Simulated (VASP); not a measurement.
## Mn: single point with PBEsol

Crystal: Mn.

```
Mn
1.0
     0.00000    2.37480    2.37480
     2.37480    0.00000    2.37480
     2.37480    2.37480    0.00000
Mn
2
Direct
  0.12500 0.12500 0.12500
  0.87500 0.87500 0.87500
```

This isn't the form of Mn at room conditions, which is a 58-atom cubic cell.

| Item | Value |
| --- | --- |
| Program | VASP 6.6.1 |
| Task | single point |
| Functional | PBEsol |
| Potentials or basis | VASP PAW PBE potentials, release 64 (Mn_pv) |
| Cutoff | 520 eV |
| k mesh | 13 × 13 × 13 |
| Occupations | fermi-dirac, width 0.1 eV |
| Spin | no spin polarisation |
| Dipole correction | no |
| Further INCAR settings | ALGO = Fast; EDIFF = 1e-07; NBANDS = 20 |

The pressure is 17.1 GPa and the band gap on the k mesh is none (metal or under the smearing width).

Levels at points of the mesh, in eV from the Fermi level:
```csv
k point,band 11,band 12,band 13,band 14,band 15,band 16
"(0.00, 0.00, 0.00)",-1.94,-1.94,0.48,0.48,0.48,2.65
```

Wall time 38 s on 1 thread of Intel(R) Xeon(R) Platinum 8488C (Sapphire Rapids), with other jobs on the host, peak memory 0.17 GiB.

Caveat: so large a pressure means that the cell lies far from this level's equilibrium, or that cutoff or potentials fall short; the potentials were made for another functional, which shifts forces and pressure; the run has no spin polarisation. Spin polarisation is off, so any magnetic state and its effect on volume and gap are missing.
